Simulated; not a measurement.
The calculation used an electronic-structure code, DFT PBE, scalar-relativistic, plane waves, PAW. Settings: cutoff 420 eV, Γ-centred meshes spaced at most about 0.3 Å⁻¹, and about 0.25 Å⁻¹ or finer for metals (2π included), Gaussian smearing. No spin polarisation.

Temperature and zero-point effects are left out.

Question: Order these relaxed structures of Ti2B2Os by energy, lowest first, with the energy over the lowest of them.
1.

```xyz
5
Lattice="3.8282 0.0000 0.0000 -1.9141 3.3153 0.0000 0.0000 0.0000 4.8258" Properties=species:S:1:pos:R:3 pbc="T T T"
Ti    0.0000    2.2102    3.3500
Ti    1.9141    1.1051    1.4759
B     0.0000    2.2102    0.9235
B     1.9141    1.1051    3.9023
Os    0.0000    0.0000    0.0000
```

2.

```xyz
5
Lattice="3.9825 0.0000 0.0000 -1.9912 3.4489 0.0000 0.0000 0.0000 4.7251" Properties=species:S:1:pos:R:3 pbc="T T T"
Ti    0.0000    2.2993    0.0000
Ti    0.0000    2.2993    2.3626
B     1.9912    1.1496    1.4412
B     1.9912    1.1496    3.2840
Os    0.0000    0.0000    0.0000
```

Answer: 1 (0 meV/atom), 2 (732 meV/atom). Forms: cell 1 P-3m1; cell 2 P-6m2. Counting B atoms around Os and Ti (those within 1.25 times the shortest such distance or 1.15 times the sum of covalent radii, 1.27 where that leaves under three; the shortest distance is added where it exceeds 1.18 times the sum of covalent radii): cell 1 has Ti 5, Os 6; cell 2 has Ti 6, Os 6 from 2.7 Å. Cell 2 holds B–B pairs (shortest 1.84 Å); in cell 1 the shortest B–B distance is 2.88 Å. Both come from invented guesses.

These runs have no spin–orbit coupling, which can matter for Os. Cells relaxed within their symmetry can be saddle points. Some types were kept out of the candidates beforehand, so the set may lack a known form.
